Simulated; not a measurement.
# Metal on semiconductor: Si/BeTe/Ca

Is Si/BeTe/Ca a contact for electrons or for holes? The semiconductor is Si diamond(111), undoped, with its far face capped by hydrogen, and the metal is Ca fcc(111), with BeTe zinc blende(111) between them (whole bilayers). After relaxation the nearest pair at the metal is Ca–Be at 3.00 Å, at a slant. The common net has a side of 3.868 Å, which strains the semiconductor by +0.0 %, the layer between by -3.4 % and the metal by -0.9 %, against typed lattice constants near PBE's. The first steps treat the bulk crystals alone.

Method: PBE DFT, plane waves, PAW files, in the first sound run; inputs show where later runs differ.

## 1. Set-up

It takes space group Fd-3m (No. 227, cubic). Conventional cell: a = 5.470 Å, b = 5.470 Å, c = 5.470 Å, α = 90.00°, β = 90.00°, γ = 90.00°. Nearest to Si lie 4 Si at 2.37 Å.

## 2. Layer spacing of the electrode, 6 atoms, electrode Si diamond(111)

The electrode is held to the junction's net and relaxed along the normal; its spacing is used for the ideal lead layers.

input.yaml

```yaml
crystal:
  lattice:
    - [3.868, 0.0, 0.0]
    - [-1.934, 3.3497862618, 0.0]
    - [0.0, 0.0, 9.474102032]
  atoms:
    - { symbol: Si, position: [0.0, 0.0, 0.0] }
    - { symbol: Si, position: [0.0, 0.0, 0.25] }
    - { symbol: Si, position: [0.3333333333, 0.6666666667, 0.3333333333] }
    - { symbol: Si, position: [0.3333333333, 0.6666666667, 0.5833333333] }
    - { symbol: Si, position: [0.6666666667, 0.3333333333, 0.6666666667] }
    - { symbol: Si, position: [0.6666666667, 0.3333333333, 0.9166666667] }
kpoints:
  mp_grid: { grid: [12, 12, 3] }
scf:
  occupations: { method: fermi_dirac, width: 0.1 }
  max_iter: 150
hamiltonian:
  xc: pbe
relax:
  f_tol: 0.01
  max_steps: 40
  cell: { fix: [a, b, angles] }
```

Command:

```sh
$ dft run input.yaml --threads 4 --pin off --max-ram 16384MiB --backend cpu --events-out ev --progress --plain --runs-dir out
```

Numbers of over 12 decimals in the logs are rounded to 6 here.

Log:

```text
Engine: dft, aarch64-unknown-linux-gnu
Pseudopotentials: kind: paw
Pseudopotential: Si, paw, valence charge 4, recommended cutoff 420 eV (normal), Si.paw
Functional definition: PBE
  parameter kappa = 0.804
  parameter beta = 0.066725
  exchange = pbe_x(kappa = kappa, mu = beta*pi^2/3)
  correlation = pbe_c(beta = beta)
Crystal: 6 atoms, lattice volume = 122.756 Å³
Basis set: ecut = 420 eV, 2431 PW (Γ), exchange–correlation on 54×54×128 points (8 copies of the dense FFT grid, shifted against one another)
Bands: 18, of which v1, the nominal top of the filled ones, is band 12 counted from 1 (11 counted from 0)
Symmetry: 36 space group operations
Space group: R-3m (ITA 166), of the structure as read, at distance tolerance 5.0e-5 Å
k-points: 50 of 432
Non-local potential: Si, projectors of the file, l = 0: 2, l = 1: 2, l = 2: 2
PAW form: soft (Blöchl's): semilocal exchange-correlation on the pseudo side does not see the compensation charge
PAW one-centre angular grid: Si, 110 points (default); XC on 64 Gauss nodes
Initial density: superposition of atomic densities (neutral atoms: chi_scale 0, normalization atom), corrected by the library's trained network
Initial wavefunctions: pseudopotential atomic-orbital guess
Functional: x = pbe(κ = 0.804, μ = 0.219515), c = pbe(β = 0.066725)
SCF iter   1: F=—  HF=-3814.860064 eV  |F-HF|=—  |Δ(HF+E_count)|=         —  Δρ=1.29e-3  dr2=1.36e-3  ethr=1.77e-3  ⟨swp⟩=6.6  Hψ=5602  notcnv=0
preconditioner: auto → Resta (q_TF=auto, 2.079 Å⁻¹)  ε∞=5.4  [insulator: Δε(μ)=0.737 eV  Ē_g=7.830 eV  σ=0.100 eV  W_gap=0.95  n_scr=24 (ndim 8)  ℏωp=16.4 eV  f_vac=0.000  D(μ)=0.04/eV (n_scr^D=0)  ε∞_Penn≈5.4]
SCF iter   2: F=—  HF=-3814.861012 eV  |F-HF|=—  |Δ(HF+E_count)|=   9.48e-4  Δρ=6.96e-4  dr2=4.14e-4  ethr=5.68e-6  ⟨swp⟩=2.3  Hψ=1814  notcnv=0
SCF iter   3: F=—  HF=-3814.861168 eV  |F-HF|=—  |Δ(HF+E_count)|=   1.56e-4  Δρ=8.37e-5  dr2=1.12e-5  ethr=1.73e-6  ⟨swp⟩=2.0  Hψ=1500  notcnv=0
SCF iter   4: F=—  HF=-3814.861179 eV  |F-HF|=—  |Δ(HF+E_count)|=   1.07e-5  Δρ=2.15e-5  dr2=9.43e-7  ethr=4.66e-8  ⟨swp⟩=2.0  Hψ=1500  notcnv=0
iter 5 did not close the SCF: its close was put off for the readings that it lacked (scf_convergence_deferred on its scf_iter line)
SCF iter   5: F=-3814.861179 eV  HF=-3814.861179 eV  |F-HF|=2.62e-8  |Δ(HF+E_count)|=   9.27e-7  Δρ=4.84e-6  dr2=1.59e-8  ethr=3.93e-9  ⟨swp⟩=2.0  Hψ=1496  notcnv=0
SCF iter   6: F=-3814.861179 eV  HF=-3814.861179 eV  |F-HF|=8.73e-11  |Δ(HF+E_count)|=   3.07e-8  Δρ=1.61e-6  dr2=2.12e-9  ethr=6.62e-11  ⟨swp⟩=2.1  Hψ=3020  notcnv=0
SCF 1 converged in 6 iterations: F = -3814.861179 eV  dr2 = 2.12e-9
  greatest PAW one-centre occupation: 0.633 electrons in one spin orbital (limit 2), on the Si atom at site 5 (counted from 0), in its partial waves of l = 0
relax step   1: F+E_penalty+E_count = -3814.86117947 eV  Δ(F+E_penalty+E_count) = +0.000e0 eV  max|allowed force component| = 7.205e-4 eV/Å  Δτ_max = 0.0000 Å  P = +0.003 GPa  Ω = 122.756 Å³  fix = [a, b, alpha, beta, gamma]  reactions: a +0.005, b +0.005 GPa  (6 SCF iters, dr2 threshold 1.00e-7 eV, accepted)
Initial density: handed on by an earlier stage of this run
Initial wavefunctions: pseudopotential atomic-orbital guess (no wavefunctions were taken with the density)
iter 1 solved again at ethr=5.58e-8 eV; its pass at ethr=3.10e-3 eV (dr2=1.34e-5 eV) is discarded
SCF iter   1: F=—  HF=-3814.861177 eV  |F-HF|=—  |Δ(HF+E_count)|=         —  Δρ=1.44e-6  dr2=1.24e-9  ethr=5.58e-8  ⟨swp⟩=3.2  Hψ=8277  notcnv=0
eigensolver tolerance schedule: the retry pair's looser diagonalisation over-reported the residual by 10807.10 of it (diagonalisation noise at 0.24 of the residual, at the tolerance the schedule requests for it); recorded, not acted on — ethr = c·dr2/N_el stays at c = 1.0e-1
preconditioner: auto → Resta (q_TF=auto, 2.079 Å⁻¹)  ε∞=5.4  [insulator: Δε(μ)=0.739 eV  Ē_g=7.831 eV  σ=0.100 eV  W_gap=0.95  n_scr=24 (ndim 8)  ℏωp=16.4 eV  f_vac=0.000  D(μ)=0.04/eV (n_scr^D=0)  ε∞_Penn≈5.4]
SCF iter   2: F=—  HF=-3814.861179 eV  |F-HF|=—  |Δ(HF+E_count)|=   2.01e-6  Δρ=1.12e-6  dr2=1.09e-9  ethr=5.16e-12  ⟨swp⟩=3.2  Hψ=2074  notcnv=0
SCF iter   3: F=—  HF=-3814.861179 eV  |F-HF|=—  |Δ(HF+E_count)|=  1.04e-10  Δρ=4.08e-7  dr2=1.47e-10  ethr=4.54e-12  ⟨swp⟩=2.0  Hψ=1247  notcnv=0
SCF iter   4: F=-3814.861179 eV  HF=-3814.861179 eV  |F-HF|=4.55e-13  |Δ(HF+E_count)|=  3.73e-11  Δρ=1.72e-8  dr2=1.75e-13  ethr=1.00e-12  ⟨swp⟩=4.0  Hψ=2906  notcnv=0
SCF 2 converged in 4 iterations: F = -3814.861179 eV  dr2 = 1.75e-13
relax step   2: F+E_penalty+E_count = -3814.86117947 eV  Δ(F+E_penalty+E_count) = -2.879e-10 eV  max|allowed force component| = 7.204e-4 eV/Å  Δτ_max = 0.0000 Å  P = +0.003 GPa  Ω = 122.756 Å³  fix = [a, b, alpha, beta, gamma]  reactions: a +0.005, b +0.005 GPa  stress off target by 1.20e-3 GPa on what of the cell is left free  SCF on the basis re-selected at this cell (its energy is not comparable with the rows above)  (4 SCF iters)
basis re-selected at this cell: Δ(F+E_penalty+E_count) = -2.879e-10 eV, ΔP = +0.000 GPa vs the last step (what re-selecting the basis moved, of the pressure what is left beyond the Pulay correction that the steps carried, after the strain that the cell walked since its last selection, with what the two solves' SCF thresholds leave and, on support functions, any second-order correction that the steps lacked; it is no  [...]
SCF converged after 4 iterations
Free energy (F): -3814.861179 eV
Harris-Foulkes:  -3814.861179 eV  (|F-HF|=4.55e-13)
Internal energy: -3814.858964 eV  (E = F + TS)
E sigma→0 (E₀):  -3814.860071 eV
Entropy (-TS):   -0.002216 eV (-0.369 meV/atom)
Fermi energy:    6.322458 eV
--- Per-component energies (eV) ---
  E_band       = 24.043848
  E_kinetic    = 240.400167
  E_local      = -168.417913  (includes V_loc(G=0)·N_el)
  E_nonlocal   = 155.251767
  E_hartree    = 45.515315
  E_xc         = -330.364243
  E_vxc        = -279.456073  (∫ρ·V_xc dr)
  E_paw        = -3076.584018  (= ΣΔE_a)
  E_vpaw       = -14.764767  (= ΣTr[D̂ρ^β])
  E_aug_tail   = 0.000038  (compensation charges beyond the density's cutoff)
  E_ewald      = -680.660077
  E_smearing   = -0.002216  (= −TS)
  E_closure    = 0.000000  (closes the sum)
  Σ components = -3814.861179   (vs F -3814.861179, Δ=0.00e0)
--- Forces (eV/Å), atoms counted from 1 ---
  atom   1  Si    -0.00000000     0.00000000    -0.00072036
  atom   2  Si    -0.00000000    -0.00000000     0.00072036
  atom   3  Si    -0.00000000     0.00000000    -0.00072036
  atom   4  Si    -0.00000000    -0.00000000     0.00072036
  atom   5  Si     0.00000000     0.00000000    -0.00072036
  atom   6  Si     0.00000000    -0.00000000     0.00072036
  max |Σ_I F_I| component: 4.32e-17 eV/Å
--- Stress (GPa, compression-positive) ---
        0.004993      -0.000000       0.000000
       -0.000000       0.004993      -0.000000
        0.000000       0.000000      -0.001198
  P = ⅓ Tr σ = 0.0029 GPa (0.029 kbar)
--- Relaxed structure (1 steps of the walk, 1 accepted, 1 SCFs on fresh bases) ---
  F+E_penalty+E_count = -3814.86117947 eV   max|allowed force component| = 7.204e-4 eV/Å   (the final SCF, on the basis selected at the relaxed cell)
  cell:  # Å, volume = 122.7557 Å³
    - [3.868000, 0.0, 0.0]
    - [-1.934000, 3.349786, 0.0]
    - [0.0, 0.0, 9.474102032]
  atoms:
    - { symbol: Si, position: [0.0, 0.0, 0.0] }
    - { symbol: Si, position: [0.0, 0.0, 0.250000] }
    - { symbol: Si, position: [0.333333, 0.666667, 0.333333] }
    - { symbol: Si, position: [0.333333, 0.666667, 0.583333] }
    - { symbol: Si, position: [0.666667, 0.333333, 0.666667] }
    - { symbol: Si, position: [0.666667, 0.333333, 0.916667] }
```

The job ended after 3.1 s (4 threads of Arm Neoverse V1, shared host; peak memory 0.44 GiB; 12 s of CPU time).

Little changed from the start: no atom moved by 0.005 Å and no cell edge by 0.1 %.

This step gave:

```
free energy  : -3814.8612 eV
Fermi energy : 6.322 eV
pressure     : 0.002930 GPa
```

## 3. Layer spacing of the electrode, 3 atoms, electrode Ca fcc(111)

System of this step: Ca. Symmetry: R-3m, No. 166, trigonal system. The conventional cell has a = 3.868 Å, b = 3.868 Å, c = 9.621 Å, α = 90.00°, β = 90.00°, γ = 120.00°. Nearest to Ca lie 12 Ca at 3.87 to 3.91 Å.

The electrode is held to the junction's net and relaxed along the normal; its spacing is used for the ideal lead layers.

input.yaml, the sections that differ from step 2:

```yaml
crystal:
  lattice:
    - [3.868, 0.0, 0.0]
    - [-1.934, 3.3497862618, 0.0]
    - [0.0, 0.0, 9.6213263507]
  atoms:
    - { symbol: Ca, position: [0.0, 0.0, 0.0] }
    - { symbol: Ca, position: [0.3333333333, 0.6666666667, 0.3333333333] }
    - { symbol: Ca, position: [0.6666666667, 0.3333333333, 0.6666666667] }
# kpoints, scf, hamiltonian, relax: as in step 2
```

Log:

```text
[...]
Crystal: 3 atoms, lattice volume = 124.663 Å³
Basis set: ecut = 420 eV, 2493 PW (Γ), exchange–correlation on 54×54×144 points (8 copies of the dense FFT grid, shifted against one another)
Bands: 19, of which v1, the nominal top of the filled ones, is band 15 counted from 1 (14 counted from 0)
Symmetry: 36 space group operations
[...]
k-points: 50 of 432
[...]
SCF iter   1: F=—  HF=-5450.639097 eV  |F-HF|=—  |Δ(HF+E_count)|=         —  Δρ=7.35e-4  dr2=6.05e-4  ethr=1.77e-3  ⟨swp⟩=8.3  Hψ=11268  notcnv=0
automatic band count: the SCF goes on with 23 bands, as 19 were too few: the levels above may hold too much charge
[...]
SCF iter   2: F=—  HF=-5450.640375 eV  |F-HF|=—  |Δ(HF+E_count)|=   1.28e-3  Δρ=3.99e-4  dr2=1.55e-4  ethr=2.02e-6  ⟨swp⟩=2.5  Hψ=2380  notcnv=0
[...]
SCF iter   6: F=-5450.640594 eV  HF=-5450.640594 eV  |F-HF|=2.03e-10  |Δ(HF+E_count)|=   3.45e-9  Δρ=2.59e-6  dr2=1.42e-8  ethr=3.33e-10  ⟨swp⟩=4.0  Hψ=3063  notcnv=0
SCF 1 converged in 6 iterations: F = -5450.640594 eV  dr2 = 1.42e-8
[...]
relax step   1: F+E_penalty+E_count = -5450.64059404 eV  Δ(F+E_penalty+E_count) = +0.000e0 eV  max|allowed force component| = 1.152e-26 eV/Å  Δτ_max = 0.0000 Å  P = +0.269 GPa  Ω = 124.663 Å³  fix = [a, b, alpha, beta, gamma]  reactions: a +0.495, b +0.495 GPa  (6 SCF iters, dr2 threshold 1.00e-7 eV, accepted)
Crystal: 3 atoms, lattice volume = 124.388 Å³
Basis set: ecut = 420 eV, 2481 PW (Γ), exchange–correlation on 54×54×144 points (8 copies of the dense FFT grid, shifted against one another)
Bands: 23, of which v1, the nominal top of the filled ones, is band 15 counted from 1 (14 counted from 0)
[...]
SCF iter   3: F=-5450.640847 eV  HF=-5450.640847 eV  |F-HF|=1.92e-9  |Δ(HF+E_count)|=   3.65e-7  Δρ=4.76e-6  dr2=4.52e-8  ethr=2.81e-10  ⟨swp⟩=2.6  Hψ=3958  notcnv=0
SCF 2 converged in 3 iterations: F = -5450.640847 eV  dr2 = 4.52e-8
relax step   2: F+E_penalty+E_count = -5450.64084682 eV  Δ(F+E_penalty+E_count) = -2.528e-4 eV  max|allowed force component| = 1.359e-26 eV/Å  Δτ_max = 0.0000 Å  P = +0.309 GPa  Ω = 124.388 Å³  energy of the carried Pulay correction = +1.088e-5 eV  fix = [a, b, alpha, beta, gamma]  reactions: a +0.512, b +0.512 GPa  (3 SCF iters, dr2 threshold 8.43e-8 eV, accepted)
Crystal: 3 atoms, lattice volume = 124.074 Å³
[...]
SCF iter   4: F=-5450.640954 eV  HF=-5450.640954 eV  |F-HF|=4.66e-10  |Δ(HF+E_count)|=   2.28e-9  Δρ=1.37e-6  dr2=3.19e-9  ethr=7.99e-11  ⟨swp⟩=3.9  Hψ=3000  notcnv=0
SCF 3 converged in 4 iterations: F = -5450.640954 eV  dr2 = 3.19e-9
relax step   3: F+E_penalty+E_count = -5450.64095424 eV  Δ(F+E_penalty+E_count) = -1.074e-4 eV  max|allowed force component| = 1.011e-26 eV/Å  Δτ_max = 0.0000 Å  P = +0.354 GPa  Ω = 124.074 Å³  energy of the carried Pulay correction = +2.335e-5 eV  fix = [a, b, alpha, beta, gamma]  reactions: a +0.531, b +0.531 GPa  (4 SCF iters, dr2 threshold 2.40e-8 eV, accepted)
[...]
SCF iter   5: F=-5450.640932 eV  HF=-5450.640932 eV  |F-HF|=1.82e-12  |Δ(HF+E_count)|=  3.64e-12  Δρ=2.89e-8  dr2=9.89e-13  ethr=1.00e-12  ⟨swp⟩=5.1  Hψ=3893  notcnv=0
SCF 4 converged in 5 iterations: F = -5450.640932 eV  dr2 = 9.89e-13
relax step   4: F+E_penalty+E_count = -5450.64093152 eV  Δ(F+E_penalty+E_count) = +2.271e-5 eV  max|allowed force component| = 1.673e-29 eV/Å  Δτ_max = 0.0000 Å  P = +0.354 GPa  Ω = 124.074 Å³  fix = [a, b, alpha, beta, gamma]  reactions: a +0.531, b +0.531 GPa  stress off target by 1.37e-3 GPa on what of the cell is left free  SCF on the basis re-selected at this cell (its energy is not comparable with the rows above)  (5 SCF iters)
basis re-selected at this cell: Δ(F+E_penalty+E_count) = +2.271e-5 eV, ΔP = -0.000 GPa vs the last step (what re-selecting the basis moved, of the pressure what is left beyond the Pulay correction that the steps carried, after the strain that the cell walked since its last selection, with what the two solves' SCF thresholds leave and, on support functions, any second-order correction that the steps lacked; it is no m [...]
SCF converged after 5 iterations
Free energy (F): -5450.640932 eV
[...]
Internal energy: -5450.521761 eV  (E = F + TS)
E sigma→0 (E₀):  -5450.581346 eV
Entropy (-TS):   -0.119171 eV (-39.724 meV/atom)
Fermi energy:    5.092611 eV
[...]
--- Stress (GPa, compression-positive) ---
        0.530914      -0.000000      -0.000000
       -0.000000       0.530914      -0.000000
       -0.000000      -0.000000       0.001369
  P = ⅓ Tr σ = 0.3544 GPa (3.544 kbar)
--- Relaxed structure (3 steps of the walk, 3 accepted, 1 SCFs on fresh bases) ---
[...]
cell:  # Å, volume = 124.0740 Å³
    - [3.868000, 0, 0]
    - [-1.934000, 3.349786, 0]
    - [0, 0, 9.575845]
  atoms:
    - { symbol: Ca, position: [0, 0, 0] }
    - { symbol: Ca, position: [0.333333, 0.666667, 0.333333] }
    - { symbol: Ca, position: [0.666667, 0.333333, 0.666667] }
```

Wall time 5.7 s (4 threads); peak memory 0.46 GiB.

Relaxation path:

```
step  energy less that of the first step (eV)  largest force component (eV/Å)  pressure (GPa)  volume (Å³)
   1                                   0.0000                          0.0000            0.27       124.66
   2                                  -0.0003                          0.0000            0.31       124.39
   3                                  -0.0004                          0.0000            0.35       124.07
  4*                                  -0.0003                          0.0000            0.35       124.07
```

Relaxation steps marked * repeat the geometry before them on a plane-wave basis chosen anew for their cell, so energy and pressure can jump there.

The run keeps the 36 symmetry operations that it works with, so distortions that break them were not tested.

```
conventional cell, symmetrised  before  after  change
                         a (Å)   3.868  3.868  -0.0 %
                         b (Å)   3.868  3.868  -0.0 %
                         c (Å)   9.621  9.576  -0.5 %
              volume (Å³/atom)   41.55  41.36  -0.5 %
```

Final coordinates:

```xyz
3
Lattice="3.8680 0.0000 0.0000 -1.9340 3.3498 0.0000 0.0000 0.0000 9.5758" Properties=species:S:1:pos:R:3 pbc="T T T"
Ca    0.0000    0.0000    0.0000
Ca    0.0000    2.2332    3.1919
Ca    1.9340    1.1166    6.3839
```

This step gave:

```yaml
free_energy: -5450.6409 eV
fermi_energy: 5.093 eV
pressure: 0.3544 GPa
```

The cell shrank by 0.5 % in volume.

(Continued in part 2 of 5.)

[Logs are printed without paths, hosts, clocks, repeated set-up lines and the standing remarks that a program may print on its own settings, such as how far it seeks lower states.]

[Hosts, paths, dates, database ids (printed as entryN), source tags and the programs' standing remarks are cut or masked in the printed files.]
